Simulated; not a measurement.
Computed with an electronic-structure code, DFT PBE, scalar-relativistic, plane waves, PAW. Each cell gets a short relaxation within its symmetry: 420 eV, a coarse mesh through Γ, smearing of 0.2 eV, at most 16 steps to 0.08 eV/Å and 0.8 GPa. No spin polarisation. Energies are free energies per atom, good to about 0.1 eV/atom between metallic cells, end volumes are rough, and groups of ends are read at 0.1 Å.

Two unrelaxed guesses for Zn6O:

A.

```xyz
7
Lattice="2.9000 0.0000 0.0000 -1.4500 2.5115 0.0000 0.0000 0.0000 12.7000" Properties=species:S:1:pos:R:3 pbc="T T T"
Zn    0.0000    1.6743    2.9464
Zn    0.0000    0.0000    0.0000
Zn    0.0000    0.0000    4.9022
Zn    0.0000    1.6743    6.8453
Zn    0.0000    0.0000    8.8011
Zn    0.0000    1.6743   10.7442
O     0.0000    1.6743    1.0033
```

B.

```xyz
7
Lattice="5.0951 0.0000 0.0000 -2.5476 4.4125 0.0000 0.0000 0.0000 4.1329" Properties=species:S:1:pos:R:3 pbc="T T T"
Zn   -1.1294    3.5938    1.5941
Zn    0.0000    1.6375    1.5941
Zn    1.1294    3.5938    1.5941
Zn    3.7859    0.7559    2.9566
Zn    2.5476    2.9008    2.9566
Zn    1.3092    0.7559    2.9566
O     0.0000    0.0000    3.1821
```

**Question.** Compare their energies before and after the relaxation.

**Answer.** As given, A is lower by 2.12 eV/atom. Relaxed, A is lower by 0.18 eV/atom, so the order holds. A goes from P3m1 at 13.2 Å³/atom to P3m1 at 14.6 Å³/atom and gains 0.05 eV/atom. B goes from P3m1 at 13.3 Å³/atom to P-3m1 at 17.5 Å³/atom and gains 1.99 eV/atom. The closest pair in A goes from Zn–O at 1.94 Å to Zn–O at 1.93 Å. The closest pair in B goes from Zn–O at 1.53 Å to Zn–O at 2.16 Å. At the end: counting Zn atoms around O (those within 1.25 times the shortest such distance or 1.15 times the sum of covalent radii, 1.27 where that leaves under three), A has O 4 and B has O 6.

Cost: of two of the runs behind this (PBE cell relaxation; inputs of 7 atoms), the shorter needed 59 s of wall time and the longer 90 s, on one thread of Arm Neoverse V2. Launch command: `dft run input.yaml --threads 1 --pin off --max-ram 2560MiB --backend cpu --events-out ev --progress --plain --runs-dir out`. The hosts were shared with other jobs. The program was a development build.
